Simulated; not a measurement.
Method: DFT PBE, scalar-relativistic, plane waves, PAW, and for the lanthanide a 4f-in-core norm-conserving potential. Settings: cutoff 690 eV, Γ-centred meshes spaced at most about 0.3 Å⁻¹, and about 0.25 Å⁻¹ or finer for metals (2π included), Gaussian smearing. No spin polarisation.

Each guess is relaxed in cell and atoms at zero pressure, on a coarse mesh first where it starts far from rest and then on a converged one. The steps can't lower the symmetry of the start, but it can rise. Energies are static (0 K, no zero-point motion).

This guess for TmH2 isn't its lowest structure:

```
Tm H
1.0
     3.23823    0.00000    0.00000
    -1.61911    2.80439    0.00000
     0.00000    0.00000    3.82029
Tm H
1 2
Direct
  0.00000 0.00000 0.00000
  0.33333 0.66667 0.50000
  0.66667 0.33333 0.50000
```

Q: What does it relax into?

A: P6/mmm at 11.6 Å³/atom → P6/mmm (AlB2 type) at 10.0 Å³/atom. Conventional cell: a = 3.412 Å, c = 2.962 Å. Tm is surrounded by 12 H at 2.46 Å; H is surrounded by 3 H at 1.97 Å and 6 Tm at 2.46 Å.

```cif
data_structure
_symmetry_space_group_name_H-M 'P 1'
_symmetry_Int_Tables_number 1
_cell_length_a 3.4115
_cell_length_b 3.4115
_cell_length_c 2.9617
_cell_angle_alpha 90.000
_cell_angle_beta 90.000
_cell_angle_gamma 120.000
_cell_volume 29.85
loop_
_atom_site_label
_atom_site_type_symbol
_atom_site_fract_x
_atom_site_fract_y
_atom_site_fract_z
_atom_site_occupancy
Tm1 Tm 0.00000 0.00000 0.00000 1
H1 H 0.33333 0.66667 0.50000 1
H2 H 0.66667 0.33333 0.50000 1
```

Q: Compare it with the lowest TmH2 structure at this level.

A: It lies 0.60 eV/atom above the lowest of the 6 forms computed, a structure that the Crystallography Open Database (COD) lists, of the fluorite type. Space group Fm-3m (No. 225), cubic, a = 5.073 Å. Tm is surrounded by 8 H at 2.20 Å; H is surrounded by 4 Tm at 2.20 Å and 6 H at 2.54 Å. That form has 10.9 Å³/atom and no gap on its mesh, nor has the guess's end. Counting H atoms around Tm (those within 1.25 times the shortest such distance or 1.15 times the sum of covalent radii, 1.27 where that leaves under three), the guess's end has Tm 12 and the lowest form has Tm 8.

With hydrogen, zero-point motion can shift such differences by 10 meV/atom or more. Some types were kept out of the candidates beforehand, so the set may lack a known form.

The lanthanide is trivalent by construction, without f bands, f moments or other valences.
